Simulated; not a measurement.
Theory: DFT PBE, scalar-relativistic, plane waves, PAW. Settings: cutoff 420 eV, Γ-centred meshes spaced at most about 0.3 Å⁻¹, and about 0.25 Å⁻¹ or finer for metals (2π included), Gaussian smearing. No spin polarisation.

These are static total energies at zero pressure.

Compare these two cells of TaW2N4, each relaxed at this level.

A. Space group C2/m (No. 12), monoclinic, a = 6.107 Å, b = 5.935 Å, c = 5.162 Å, β = 126.0°. Ta has 6 N at 2.13–2.17 Å and 8 W at 2.92–3.05 Å; W has 6 N at 2.09–2.15 Å, 1 W at 2.68 Å, 4 Ta at 2.92–3.05 Å and 2 W at 3.07 Å; N on a site of symmetry m is surrounded by 4 W at 2.13–2.15 Å and 1 Ta at 2.17 Å; N on a site of symmetry -1 has 2 W at 2.09 Å and 2 Ta at 2.13 Å.

B. Space group C2/m (No. 12), monoclinic, a = 11.288 Å, b = 2.986 Å, c = 5.112 Å, β = 113.7°. Ta is surrounded by 6 N at 2.09–2.16 Å, 2 W at 2.81 Å and 2 Ta at 2.99 Å; W is surrounded by 6 N at 2.07–2.26 Å, 2 W at 2.65 Å and 1 Ta at 2.81 Å; N on its first site has 3 W at 2.07–2.14 Å and 1 Ta at 2.09 Å; N on its second site has 2 Ta at 2.16 Å and 3 W at 2.18–2.26 Å.

Task: Which would you expect to be lower, and how large is the difference?

Result: A is lower, by 13 meV/atom. A has space group C2/m (No. 12), 10.8 Å³/atom and no gap on its mesh; B has space group C2/m (No. 12), 11.3 Å³/atom and no gap. The denser one is the lower, and pressure would at first widen the difference. Origin: A, invented, then shaken at random and relaxed again; B, invented.

For metals, differences of a few meV/atom aren't resolved. These runs have no spin–orbit coupling, which can matter for Ta and W. A magnetic state wasn't ruled out in cells without spin, among them C2/m at 10.8 Å³/atom, C2/m at 11.3 Å³/atom. Cells relaxed within their symmetry can be saddle points.
